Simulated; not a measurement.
NbW:

```
CELL_PARAMETERS angstrom
0.00000 2.67934 2.67934
2.67934 0.00000 2.67934
2.67934 2.67934 0.00000
ATOMIC_POSITIONS crystal
Nb 0.00000 0.00000 0.00000
W 0.50000 0.50000 0.50000
```

The cell was built by a generator and needn't be a form met in nature.

```yaml
Program: an electronic-structure code
Task: relaxation of cell and atoms
Functional: HF
Potentials_or_basis: built-in PAW
Cutoff: "420 eV (not typed: the program's choice for these potentials)"
k_mesh: 5 × 5 × 5
Occupations: fermi-dirac, width 0.05 eV
Spin: no spin polarisation
```

At the start: volume 19.23 Å³/atom.

Where does the relaxation end?

It ends after 4 steps and the volume is 20.02 Å³/atom (+4.1 %); space group Fm-3m (No. 225, to 0.05 Å).

The path:
```csv
step,energy change (eV),largest force (eV/Å),volume (Å³)
1,0.0000,0.0000,38.47
2,-0.0335,0.0000,40.21
3,-0.0339,0.0000,40.05
4,-0.0350,0.0000,40.05
```

Final structure:
```
CELL_PARAMETERS angstrom
0.00000 2.71545 2.71545
2.71545 0.00000 2.71545
2.71545 2.71545 0.00000
ATOMIC_POSITIONS crystal
Nb 0.00000 0.00000 0.00000
W 0.50000 0.50000 0.50000
```

Caveat: the k mesh is coarse (spacing up to 0.41 Å⁻¹), so the values aren't converged, least of all with exact exchange; the plane-wave basis is chosen anew once the cell has moved, so the energies of steps on either side of that aren't comparable; the PAW data sets come from PBE, with cores solved anew for the run's functional, which leaves a small shift of forces and pressure.

A run of the HF cell relaxation behind this (2 atoms in its input) took 79 s of wall time on 2 threads of Arm Neoverse V2, with a peak memory of 0.89 GiB. The command was `dft run input.yaml --threads 2 --pin off --max-ram 5632MiB --backend cpu --events-out ev --progress --plain --runs-dir out`. The host was shared, and the program was a development build.
